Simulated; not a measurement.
# Thickness series of a Zn/BN/Cu junction, part 2 of 3

Wanted: T(E), the conductance and its decay constant for Zn/BN/Cu. The lower electrode is Zn hcp(0001), the upper one Cu fcc(111); the barrier is BN zinc blende(111) (whole bilayers). In the first transport cell, after relaxation, the nearest pair of electrode and barrier is Zn–N at 2.61 Å, at a slant, too long for a bond, at the lower face and Cu–B at 2.49 Å, at a slant, at the upper one. A gap without bonds adds to the barrier. All share a net of side 2.613 Å, which strains the lower electrode by -1.8 %, the upper one by +1.8 % and the barrier by +1.8 %, against typed lattice constants near PBE's. The first steps treat the bulk electrodes alone.

PBE DFT, plane waves, PAW files (the session's first sound run).

So far, transmission at the Fermi level (a spin, zone mean): step 5 (transmission over a wide range of energy) 0.0272. Also channels of the lower lead: step 5 0.540.

**6. Conductance, atomic planes in the barrier 4, gap between the electrodes 6.69 Å**

System of this step: Zn/BN/Cu. The cell holds 23 atoms: 11 Zn, 2 N, 2 B and 8 Cu. Its edges and angles: a = 2.613 Å, b = 2.613 Å, c = 60.920 Å, α = 90.0°, β = 90.0°, γ = 120.0°. Regions: left electrode, 11 atoms (11 Zn); barrier, 4 atoms (2 N and 2 B); right electrode, 8 atoms (8 Cu). Vacuum lies along c.

The conductance needs T(E) within ten thermal energies of the Fermi level, on steps under 1.5 kT, and a finer mesh (36×36), since the current can rest on few wavevectors.

The input, input.yaml:

```yaml
crystal:
  lattice:
    - [2.613, 0.0, 0.0]
    - [-1.3065, 2.2629243801, 0.0]
    - [0.0, 0.0, 60.9195583795]
  atoms:
    - { symbol: Zn, position: [0.0, 0.0, 0.1149056261] }
    - { symbol: Zn, position: [0.33333333, 0.66666667, 0.1571145326] }
    - { symbol: Zn, position: [0.0, 0.0, 0.1993234391] }
    - { symbol: Zn, position: [0.33333333, 0.66666667, 0.2415323456] }
    - { symbol: Zn, position: [0.0, 0.0, 0.283741252] }
    - { symbol: Zn, position: [0.33333333, 0.66666667, 0.3259501585] }
    - { symbol: Zn, position: [0.0, 0.0, 0.368159065] }
    - { symbol: Zn, position: [0.33333333, 0.66666667, 0.4103679714] }
    - { symbol: Zn, position: [0.0, 0.0, 0.4525768779] }
    - { symbol: Zn, position: [0.33333333, 0.66666667, 0.4947857844] }
    - { symbol: Zn, position: [0.0, 0.0, 0.5372226835] }
    - { symbol: "N", position: [0.33333333, 0.66666667, 0.5722443138] }
    - { symbol: B, position: [0.66666667, 0.33333333, 0.579429517] }
    - { symbol: "N", position: [0.66666667, 0.33333333, 0.6063359618] }
    - { symbol: B, position: [0.0, 0.0, 0.6144997874] }
    - { symbol: Cu, position: [0.33333333, 0.66666667, 0.6469824525] }
    - { symbol: Cu, position: [0.66666667, 0.33333333, 0.6814170429] }
    - { symbol: Cu, position: [0.0, 0.0, 0.7153632647] }
    - { symbol: Cu, position: [0.33333333, 0.66666667, 0.7493094865] }
    - { symbol: Cu, position: [0.66666667, 0.33333333, 0.7832557084] }
    - { symbol: Cu, position: [0.0, 0.0, 0.8172019302] }
    - { symbol: Cu, position: [0.33333333, 0.66666667, 0.851148152] }
    - { symbol: Cu, position: [0.66666667, 0.33333333, 0.8850943739] }
kpoints:
  mp_grid: { grid: [12, 12, 1] }
scf:
  occupations: { method: fermi_dirac, width: 0.1 }
  max_iter: 150
hamiltonian:
  xc: pbe
output:
  transmission:
    kmesh: [36, 36]
    e_range: [-0.26, 0.27]
    de: 0.0375
    leads: [[4, 6], [19, 20]]
```

Launch:

```
$ dft run input.yaml --threads 4 --pin off --max-ram 10240MiB --backend cpu --events-out ev --progress --plain --runs-dir out
```

It took 1.8 min on 4 threads of Arm Neoverse V2, shared host; peak memory 2 GiB; 6.7 min of CPU time.

Numbers from this step:

```yaml
free_energy: -90592.1566 eV
fermi_energy: 9.418 eV
transmission_at_the_fermi_level_a_spin_zone_mean: 0.1561
channels_of_the_lower_lead: 0.6211
channels_of_the_upper_lead: 0.8218
potential_step_in_the_lower_lead: 114.2 meV
ballistic_conductance_of_the_lower_lead: 8.03e14 S/m²
potential_step_in_the_upper_lead: 26.8 meV
ballistic_conductance_of_the_upper_lead: 1.08e15 S/m²
junction_conductance: 2.07e14 S/m²
error_estimates_by_source_in_the_log_s_order: 0, 0, 3.6, 11.9, 4.9 %
resistance_area_product_beyond_the_leads: 0.003738 Ω um²
```

One spin. Transmission, zone mean against energy, zero at the Fermi level:

```tsv
energy (eV)	transmission, zone mean
-0.260	0.180
-0.223	0.176
-0.185	0.171
-0.147	0.168
-0.110	0.165
-0.072	0.164
-0.035	0.161
0.003	0.156
0.040	0.156
0.077	0.155
0.115	0.150
0.152	0.147
0.190	0.145
0.228	0.141
0.265	0.138
```

One spin. Open channels, zone mean against energy, zero at the Fermi level:

```tsv
energy (eV)	lower lead	upper lead
-0.260	0.640	0.794
-0.223	0.640	0.789
-0.185	0.612	0.799
-0.147	0.612	0.799
-0.110	0.612	0.799
-0.072	0.612	0.808
-0.035	0.630	0.808
0.003	0.621	0.822
0.040	0.603	0.840
0.077	0.603	0.840
0.115	0.593	0.840
0.152	0.593	0.836
0.190	0.584	0.836
0.228	0.552	0.836
0.265	0.533	0.836
```

Transmission over k1 and k2. At 0.0025 eV from the Fermi level.

Ten even steps from '0' (0.000) to '9' (0.876), each cell a mean:
```
000001100000011000000000000000000000
000000000000000000000000000000000000
110000000000000000000011000000000000
110000000111111100000001100000000000
000000001223333322100000000000000000
000000012345566554432100000000000000
100000123456778877654321000001000000
210000124567899999887653210000220000
010000023567899955999875421000010000
000000013467899100117987643100000000
000000001356899500000998764210000000
000000000235689930000099875421000000
000000000023567997711799976532000000
100002100001346789999999876542100002
100000110000123456788888776532100001
000000000000001234556666655432100000
000000000000000011233444443221000000
100000000000100000001122221100000001
200000000000121000000000000000000002
000000000000000000000000000000000000
000000000000000000000000000000000000
000001100000110000000002110001220000
```
Columns: k1 (b1) from -0.5 to 0.472; rows upwards: k2 (b2) from -0.5 to 0.472.

G = 2.1e14 S/m² (1/G = 0.00482 Ω µm²). The largest error estimate is 12 %, from the leads' potential steps. In the worse lead the potential repeats within 114 meV, which the program flags as too much for a lead, so G carries that doubt. By hand, Landauer's formula with T at one energy: G = (e²/h) ΣT / A = 3.874e-5 S × 0.312 / 5.913 Å² = 2.0e14 S/m², with T summed over both spins. The printed value averages T over the Fermi window and is 1.0 times this.

**7. Conductance on a fine mesh, atomic planes in the barrier 6, gap between the electrodes 8.79 Å**

System of this step: Zn/BN/Cu. The cell holds 25 atoms: 11 Zn, 3 N, 3 B and 8 Cu. Cell: a = 2.613 Å, b = 2.613 Å, c = 63.019 Å, α = 90.0°, β = 90.0°, γ = 120.0°. Regions: left electrode, 11 atoms (11 Zn); barrier, 6 atoms (3 N and 3 B); right electrode, 8 atoms (8 Cu). Vacuum lies along c.

Barrier layers are added or taken out in the middle, and the relaxed faces stay.

The input, input.yaml:

```yaml
crystal:
  lattice:
    - [2.613, 0.0, 0.0]
    - [-1.3065, 2.2629243801, 0.0]
    - [0.0, 0.0, 63.018769666]
  atoms:
    - { symbol: Zn, position: [0.0, 0.0, 0.1110780175] }
    - { symbol: Zn, position: [0.33333333, 0.66666667, 0.1518809077] }
    - { symbol: Zn, position: [0.0, 0.0, 0.192683798] }
    - { symbol: Zn, position: [0.33333333, 0.66666667, 0.2334866882] }
    - { symbol: Zn, position: [0.0, 0.0, 0.2742895785] }
    - { symbol: Zn, position: [0.33333333, 0.66666667, 0.3150924687] }
    - { symbol: Zn, position: [0.0, 0.0, 0.355895359] }
    - { symbol: Zn, position: [0.33333333, 0.66666667, 0.3966982492] }
    - { symbol: Zn, position: [0.0, 0.0, 0.4375011394] }
    - { symbol: Zn, position: [0.33333333, 0.66666667, 0.4783040297] }
    - { symbol: Zn, position: [0.0, 0.0, 0.5193273179] }
    - { symbol: "N", position: [0.33333333, 0.66666667, 0.5531823466] }
    - { symbol: B, position: [0.66666667, 0.33333333, 0.5601282043] }
    - { symbol: "N", position: [0.66666667, 0.33333333, 0.5861383714] }
    - { symbol: B, position: [0.0, 0.0, 0.5938311946] }
    - { symbol: "N", position: [0.0, 0.0, 0.6194787901] }
    - { symbol: B, position: [0.33333333, 0.66666667, 0.6273411425] }
    - { symbol: Cu, position: [0.66666667, 0.33333333, 0.6587417811] }
    - { symbol: Cu, position: [0.0, 0.0, 0.6920293246] }
    - { symbol: Cu, position: [0.33333333, 0.66666667, 0.7248447676] }
    - { symbol: Cu, position: [0.66666667, 0.33333333, 0.7576602106] }
    - { symbol: Cu, position: [0.0, 0.0, 0.7904756536] }
    - { symbol: Cu, position: [0.33333333, 0.66666667, 0.8232910965] }
    - { symbol: Cu, position: [0.66666667, 0.33333333, 0.8561065395] }
    - { symbol: Cu, position: [0.0, 0.0, 0.8889219825] }
kpoints:
  mp_grid: { grid: [12, 12, 1] }
scf:
  occupations: { method: fermi_dirac, width: 0.1 }
  max_iter: 150
hamiltonian:
  xc: pbe
output:
  transmission:
    kmesh: [36, 36]
    e_range: [-0.26, 0.27]
    de: 0.0375
    leads: [[4, 6], [21, 22]]
```

Elapsed: 1.9 min, on 4 threads; peak memory 2.1 GiB.

This step gave:

One spin. Table of transmission, zone mean by energy, zero at the Fermi level:

```tsv
energy (eV)	transmission, zone mean
-0.260	0.0897
-0.223	0.0852
-0.185	0.0828
-0.147	0.0808
-0.110	0.0790
-0.072	0.0774
-0.035	0.0755
0.003	0.0681
0.040	0.0671
0.077	0.0660
0.115	0.0643
0.152	0.0602
0.190	0.0594
0.228	0.0587
0.265	0.0582
```

One spin. Open channels, zone mean against energy, zero at the Fermi level:

```tsv
energy (eV)	lower lead	upper lead
-0.260	0.640	0.794
-0.223	0.630	0.789
-0.185	0.603	0.799
-0.147	0.612	0.799
-0.110	0.612	0.799
-0.072	0.612	0.808
-0.035	0.640	0.808
0.003	0.612	0.812
0.040	0.603	0.840
0.077	0.593	0.840
0.115	0.593	0.840
0.152	0.593	0.836
0.190	0.584	0.836
0.228	0.552	0.836
0.265	0.533	0.836
```

Transmission over k1 and k2. At 0.0025 eV from the Fermi level.

Values, 12 rows by 16 columns, each cell a mean:
```
0.000 0.000 0.008 0.006 0.001 0.007 0.006 0.000 0.000 0.000 0.000 0.000 0.000 0.000 0.000 0.000
0.014 0.000 0.000 0.003 0.005 0.005 0.005 0.003 0.000 0.002 0.011 0.001 0.000 0.000 0.000 0.000
0.008 0.000 0.004 0.022 0.045 0.075 0.079 0.052 0.024 0.006 0.003 0.005 0.000 0.000 0.000 0.000
0.010 0.000 0.005 0.042 0.133 0.252 0.332 0.297 0.179 0.078 0.017 0.001 0.004 0.006 0.000 0.000
0.011 0.000 0.005 0.046 0.196 0.426 0.657 0.478 0.597 0.355 0.143 0.030 0.002 0.008 0.003 0.000
0.000 0.000 0.002 0.025 0.128 0.383 0.538 0.031 0.029 0.533 0.388 0.130 0.025 0.003 0.000 0.000
0.000 0.000 0.000 0.006 0.044 0.188 0.470 0.381 0.123 0.290 0.576 0.265 0.068 0.012 0.000 0.000
0.005 0.000 0.012 0.005 0.004 0.041 0.160 0.346 0.540 0.596 0.470 0.272 0.097 0.017 0.001 0.012
0.003 0.000 0.000 0.004 0.001 0.001 0.019 0.067 0.147 0.219 0.215 0.137 0.058 0.015 0.001 0.002
0.005 0.000 0.000 0.000 0.002 0.010 0.002 0.006 0.018 0.033 0.040 0.032 0.020 0.008 0.000 0.009
0.003 0.000 0.000 0.000 0.000 0.002 0.005 0.000 0.000 0.000 0.001 0.001 0.000 0.000 0.000 0.004
0.000 0.000 0.005 0.003 0.002 0.005 0.001 0.000 0.000 0.002 0.013 0.006 0.004 0.014 0.003 0.000
```
Columns: k1 (b1) from -0.5 to 0.472; rows upwards: k2 (b2) from -0.5 to 0.472.

G = 9.3e13 S/m² (1/G = 0.0108 Ω µm²), 0.45 times the step before of this kind. The largest error estimate is 22 %, from the leads' potential steps. In the worse lead the potential repeats within 117 meV, which the program flags as too much for a lead, so G carries that doubt.

**8. Conductance, 27 atoms**

System of this step: Zn/BN/Cu. The cell holds 27 atoms: 11 Zn, 4 N, 4 B and 8 Cu. Its edges and angles: a = 2.613 Å, b = 2.613 Å, c = 65.118 Å, α = 90.0°, β = 90.0°, γ = 120.0°. Regions: left electrode, 11 atoms (11 Zn); barrier, 8 atoms (4 N and 4 B); right electrode, 8 atoms (8 Cu). Vacuum lies along c.

The input, input.yaml:

```yaml
crystal:
  lattice:
    - [2.613, 0.0, 0.0]
    - [-1.3065, 2.2629243801, 0.0]
    - [0.0, 0.0, 65.1179809525]
  atoms:
    - { symbol: Zn, position: [0.0, 0.0, 0.1074971904] }
    - { symbol: Zn, position: [0.33333333, 0.66666667, 0.1469847161] }
    - { symbol: Zn, position: [0.0, 0.0, 0.1864722417] }
    - { symbol: Zn, position: [0.33333333, 0.66666667, 0.2259597673] }
    - { symbol: Zn, position: [0.0, 0.0, 0.265447293] }
    - { symbol: Zn, position: [0.33333333, 0.66666667, 0.3049348186] }
    - { symbol: Zn, position: [0.0, 0.0, 0.3444223442] }
    - { symbol: Zn, position: [0.33333333, 0.66666667, 0.3839098699] }
    - { symbol: Zn, position: [0.0, 0.0, 0.4233973955] }
    - { symbol: Zn, position: [0.33333333, 0.66666667, 0.4628849211] }
    - { symbol: Zn, position: [0.0, 0.0, 0.5025857398] }
    - { symbol: "N", position: [0.33333333, 0.66666667, 0.5353493823] }
    - { symbol: B, position: [0.66666667, 0.33333333, 0.5420713261] }
    - { symbol: "N", position: [0.66666667, 0.33333333, 0.5672430024] }
    - { symbol: B, position: [0.0, 0.0, 0.5746878316] }
    - { symbol: "N", position: [0.0, 0.0, 0.5994307672] }
    - { symbol: B, position: [0.33333333, 0.66666667, 0.6069248767] }
    - { symbol: "N", position: [0.33333333, 0.66666667, 0.6317456695] }
    - { symbol: B, position: [0.66666667, 0.33333333, 0.6393545628] }
    - { symbol: Cu, position: [0.0, 0.0, 0.6697429377] }
    - { symbol: Cu, position: [0.33333333, 0.66666667, 0.7019573892] }
    - { symbol: Cu, position: [0.66666667, 0.33333333, 0.7337149592] }
    - { symbol: Cu, position: [0.0, 0.0, 0.7654725293] }
    - { symbol: Cu, position: [0.33333333, 0.66666667, 0.7972300994] }
    - { symbol: Cu, position: [0.66666667, 0.33333333, 0.8289876694] }
    - { symbol: Cu, position: [0.0, 0.0, 0.8607452395] }
    - { symbol: Cu, position: [0.33333333, 0.66666667, 0.8925028096] }
kpoints:
  mp_grid: { grid: [12, 12, 1] }
scf:
  occupations: { method: fermi_dirac, width: 0.1 }
  max_iter: 150
hamiltonian:
  xc: pbe
output:
  transmission:
    kmesh: [36, 36]
    e_range: [-0.26, 0.27]
    de: 0.0375
    leads: [[4, 6], [23, 24]]
```

Elapsed: 1.8 min, on 4 threads; peak memory 2.3 GiB.

G = 3.8e13 S/m² (1/G = 0.0262 Ω µm²), 0.41 times the step before of this kind. The largest error estimate is 42 %, from the leads' potential steps. In the worse lead the potential repeats within 117 meV, which the program flags as too much for a lead, so G carries that doubt.

**9. Conductance on a fine mesh, atomic planes in the barrier 10, gap between the electrodes 12.98 Å**

System of this step: Zn/BN/Cu. The cell holds 29 atoms: 11 Zn, 5 N, 5 B and 8 Cu. Cell: a = 2.613 Å, b = 2.613 Å, c = 67.217 Å, α = 90.0°, β = 90.0°, γ = 120.0°. Regions: left electrode, 11 atoms (11 Zn); barrier, 10 atoms (5 N and 5 B); right electrode, 8 atoms (8 Cu). Vacuum lies along c.

The input, input.yaml:

```yaml
crystal:
  lattice:
    - [2.613, 0.0, 0.0]
    - [-1.3065, 2.2629243801, 0.0]
    - [0.0, 0.0, 67.2171922389]
  atoms:
    - { symbol: Zn, position: [0.0, 0.0, 0.1041400238] }
    - { symbol: Zn, position: [0.33333333, 0.66666667, 0.1423943432] }
    - { symbol: Zn, position: [0.0, 0.0, 0.1806486626] }
    - { symbol: Zn, position: [0.33333333, 0.66666667, 0.218902982] }
    - { symbol: Zn, position: [0.0, 0.0, 0.2571573015] }
    - { symbol: Zn, position: [0.33333333, 0.66666667, 0.2954116209] }
    - { symbol: Zn, position: [0.0, 0.0, 0.3336659403] }
    - { symbol: Zn, position: [0.33333333, 0.66666667, 0.3719202597] }
    - { symbol: Zn, position: [0.0, 0.0, 0.4101745791] }
    - { symbol: Zn, position: [0.33333333, 0.66666667, 0.4484288985] }
    - { symbol: Zn, position: [0.0, 0.0, 0.4868898497] }
    - { symbol: "N", position: [0.33333333, 0.66666667, 0.5186302748] }
    - { symbol: B, position: [0.66666667, 0.33333333, 0.5251422905] }
    - { symbol: "N", position: [0.66666667, 0.33333333, 0.5495278483] }
    - { symbol: B, position: [0.0, 0.0, 0.5567401735] }
    - { symbol: "N", position: [0.0, 0.0, 0.5807103805] }
    - { symbol: B, position: [0.33333333, 0.66666667, 0.5879704469] }
    - { symbol: "N", position: [0.33333333, 0.66666667, 0.6119406539] }
    - { symbol: B, position: [0.66666667, 0.33333333, 0.6192007202] }
    - { symbol: "N", position: [0.66666667, 0.33333333, 0.6432463529] }
    - { symbol: B, position: [0.0, 0.0, 0.6506176184] }
    - { symbol: Cu, position: [0.33333333, 0.66666667, 0.680056956] }
    - { symbol: Cu, position: [0.66666667, 0.33333333, 0.7112653414] }
    - { symbol: Cu, position: [0.0, 0.0, 0.7420311139] }
    - { symbol: Cu, position: [0.33333333, 0.66666667, 0.7727968863] }
    - { symbol: Cu, position: [0.66666667, 0.33333333, 0.8035626588] }
    - { symbol: Cu, position: [0.0, 0.0, 0.8343284313] }
    - { symbol: Cu, position: [0.33333333, 0.66666667, 0.8650942037] }
    - { symbol: Cu, position: [0.66666667, 0.33333333, 0.8958599762] }
kpoints:
  mp_grid: { grid: [12, 12, 1] }
scf:
  occupations: { method: fermi_dirac, width: 0.1 }
  max_iter: 150
hamiltonian:
  xc: pbe
output:
  transmission:
    kmesh: [36, 36]
    e_range: [-0.26, 0.27]
    de: 0.0375
    leads: [[4, 6], [25, 26]]
```

Wall time 2 min (4 threads); peak memory 2.4 GiB.

G = 1.4e13 S/m² (1/G = 0.0695 Ω µm²), 0.38 times the step before of this kind. The largest error estimate is 73 %, from the leads' potential steps. In the worse lead the potential repeats within 117 meV, which the program flags as too much for a lead, so G carries that doubt.

**10. Conductance, atomic planes in the barrier 12, gap between the electrodes 15.08 Å**

System of this step: Zn/BN/Cu. The cell holds 31 atoms: 11 Zn, 6 N, 6 B and 8 Cu. Its edges and angles: a = 2.613 Å, b = 2.613 Å, c = 69.316 Å, α = 90.0°, β = 90.0°, γ = 120.0°. Regions: left electrode, 11 atoms (11 Zn); barrier, 12 atoms (6 N and 6 B); right electrode, 8 atoms (8 Cu). Vacuum lies along c.

The input, input.yaml:

```yaml
crystal:
  lattice:
    - [2.613, 0.0, 0.0]
    - [-1.3065, 2.2629243801, 0.0]
    - [0.0, 0.0, 69.3164035254]
  atoms:
    - { symbol: Zn, position: [0.0, 0.0, 0.1009861973] }
    - { symbol: Zn, position: [0.33333333, 0.66666667, 0.1380820045] }
    - { symbol: Zn, position: [0.0, 0.0, 0.1751778117] }
    - { symbol: Zn, position: [0.33333333, 0.66666667, 0.2122736189] }
    - { symbol: Zn, position: [0.0, 0.0, 0.2493694261] }
    - { symbol: Zn, position: [0.33333333, 0.66666667, 0.2864652333] }
    - { symbol: Zn, position: [0.0, 0.0, 0.3235610405] }
    - { symbol: Zn, position: [0.33333333, 0.66666667, 0.3606568478] }
    - { symbol: Zn, position: [0.0, 0.0, 0.397752655] }
    - { symbol: Zn, position: [0.33333333, 0.66666667, 0.4348484622] }
    - { symbol: Zn, position: [0.0, 0.0, 0.4721446435] }
    - { symbol: "N", position: [0.33333333, 0.66666667, 0.5029238262] }
    - { symbol: B, position: [0.66666667, 0.33333333, 0.5092386289] }
    - { symbol: "N", position: [0.66666667, 0.33333333, 0.5328856828] }
    - { symbol: B, position: [0.0, 0.0, 0.5398795865] }
    - { symbol: "N", position: [0.0, 0.0, 0.5631238682] }
    - { symbol: B, position: [0.33333333, 0.66666667, 0.5701640672] }
    - { symbol: "N", position: [0.33333333, 0.66666667, 0.5934083489] }
    - { symbol: B, position: [0.66666667, 0.33333333, 0.6004485479] }
    - { symbol: "N", position: [0.66666667, 0.33333333, 0.6236928297] }
    - { symbol: B, position: [0.0, 0.0, 0.6307330287] }
    - { symbol: "N", position: [0.0, 0.0, 0.6540504518] }
    - { symbol: B, position: [0.33333333, 0.66666667, 0.6611984824] }
    - { symbol: Cu, position: [0.66666667, 0.33333333, 0.689746265] }
    - { symbol: Cu, position: [0.0, 0.0, 0.7200095206] }
    - { symbol: Cu, position: [0.33333333, 0.66666667, 0.7498435676] }
    - { symbol: Cu, position: [0.66666667, 0.33333333, 0.7796776146] }
    - { symbol: Cu, position: [0.0, 0.0, 0.8095116617] }
    - { symbol: Cu, position: [0.33333333, 0.66666667, 0.8393457087] }
    - { symbol: Cu, position: [0.66666667, 0.33333333, 0.8691797557] }
    - { symbol: Cu, position: [0.0, 0.0, 0.8990138027] }
kpoints:
  mp_grid: { grid: [12, 12, 1] }
scf:
  occupations: { method: fermi_dirac, width: 0.1 }
  max_iter: 150
hamiltonian:
  xc: pbe
output:
  transmission:
    kmesh: [36, 36]
    e_range: [-0.26, 0.27]
    de: 0.0375
    leads: [[4, 6], [27, 28]]
```

Run time: 2 min. Hardware: 4 threads; peak memory 2.5 GiB; 7.8 min of CPU time.

One spin. Transmission, zone mean against energy, zero at the Fermi level:

```tsv
energy (eV)	transmission, zone mean
-0.260	0.00644
-0.223	0.00539
-0.185	0.00514
-0.147	0.00495
-0.110	0.00484
-0.072	0.00485
-0.035	0.00518
0.003	0.00283
0.040	0.00275
0.077	0.00273
0.115	0.00298
0.152	0.00179
0.190	0.00169
0.228	0.00161
0.265	0.00151
```

G = 5.2e12 S/m² (1/G = 0.192 Ω µm²), 0.36 times the step before of this kind. The largest error estimate is 100 %, from the leads' potential steps. In the worse lead the potential repeats within 117 meV, which the program flags as too much for a lead, so G carries that doubt.

**11. Comparing the runs**

Times are for 4 threads of Arm Neoverse V2, shared host. The series side by side:

```tsv
no.	gap between the electrodes (Å)	junction conductance (S/m²)	resistance-area product beyond the leads (Ω um²)	time	memory (GiB)
1	6.69	2.07e14	0.003738	1.8 min	2.0
2	8.79	9.28e13	0.009687	1.9 min	2.1
3	10.88	3.82e13	0.02510	1.8 min	2.3
4	12.98	1.44e13	0.06844	2 min	2.4
5	15.08	5.21e12	0.1910	2 min	2.5
```

The runs together. The transmission, zone mean by energy, zero at the Fermi level:

```tsv
energy (eV)	6.69	8.79	10.88	12.98	15.08
-0.260	0.180	0.0897	0.0398	0.0165	0.00644
-0.223	0.176	0.0852	0.0367	0.0145	0.00539
-0.185	0.171	0.0828	0.0357	0.0140	0.00514
-0.147	0.168	0.0808	0.0349	0.0136	0.00495
-0.110	0.165	0.0790	0.0342	0.0133	0.00484
-0.072	0.164	0.0774	0.0336	0.0132	0.00485
-0.035	0.161	0.0755	0.0331	0.0135	0.00518
0.003	0.156	0.0681	0.0264	0.00896	0.00283
0.040	0.156	0.0671	0.0260	0.00878	0.00275
0.077	0.155	0.0660	0.0258	0.00877	0.00273
0.115	0.150	0.0643	0.0260	0.00954	0.00298
0.152	0.147	0.0602	0.0213	0.00637	0.00179
0.190	0.145	0.0594	0.0210	0.00616	0.00169
0.228	0.141	0.0587	0.0207	0.00598	0.00161
0.265	0.138	0.0582	0.0206	0.00581	0.00151
```

(Part 2 of 3 ends here.)

[Logs are printed without paths, hosts, clocks, repeated set-up lines and the standing remarks that a program may print on its own settings, such as how far it seeks lower states.]

[Hosts, paths, dates, database ids (printed as entryN), source tags and the programs' standing remarks are cut or masked in the printed files.]
